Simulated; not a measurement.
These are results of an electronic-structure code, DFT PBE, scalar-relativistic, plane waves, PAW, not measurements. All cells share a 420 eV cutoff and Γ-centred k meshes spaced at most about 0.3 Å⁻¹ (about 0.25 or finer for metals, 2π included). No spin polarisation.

All energies are static (0 K, no zero-point motion).

Two relaxed structures of La6N:

A.

```
CELL_PARAMETERS angstrom
3.29824 1.90424 6.19924
-3.29824 1.90424 6.19924
0.00000 -3.80848 6.19924
ATOMIC_POSITIONS crystal
La 0.60626 0.24001 0.92332
La 0.92332 0.60626 0.24001
La 0.24001 0.92332 0.60626
La 0.07668 0.39374 0.75999
La 0.75999 0.07668 0.39374
La 0.39374 0.75999 0.07668
N 0.00000 0.00000 0.00000
```

B.

```
CELL_PARAMETERS angstrom
3.80731 0.00000 0.00000
0.00000 3.80731 0.00000
0.00000 0.00000 15.49952
ATOMIC_POSITIONS crystal
La 0.50000 0.50000 0.84583
La 0.50000 0.50000 0.15417
La 0.00000 0.00000 0.00000
La 0.00000 0.00000 0.66242
La 0.00000 0.00000 0.33758
La 0.50000 0.50000 0.50000
N 0.50000 0.50000 0.00000
```

Question: Which form is favoured at zero pressure, and by what margin per atom?

Answer: B is lower, by 16 meV/atom. A has space group R-3 (No. 148), 33.4 Å³/atom and no gap on its mesh; B has space group P4/mmm (No. 123), 32.1 Å³/atom and no gap. Counting La atoms around N (those within 1.25 times the shortest such distance or 1.15 times the sum of covalent radii, 1.27 where that leaves under three; a plus sign parts nearer from farther groups), A has N 6 and B has N 2+4. The denser one is the lower, and pressure would at first widen the difference. In A, La has 1 N at 2.53 Å and 12 La at 3.54–4.03 Å; N is surrounded by 6 La at 2.53 Å. In B, La on a site of symmetry 4mm has 1 N at 2.39 Å and 12 La at 3.60–3.92 Å; La on a site of symmetry 4/mmm has 4 N at 2.69 Å and 12 La at 3.60–3.81 Å; around N lie 2 La at 2.39 Å and 4 La at 2.69 Å; 2 more sites not described. Both come from invented guesses. The lowest form computed isn't among them: it has space group P-3m1 (No. 164), 32.3 Å³/atom and lies 12 meV/atom below the best shown.

The k mesh leaves some 4 meV/atom of noise in the energy of each metallic cell. Cells relaxed within their symmetry can be saddle points. Some structure types and database cells were kept out of the candidates from the start, so a known form may be missing.
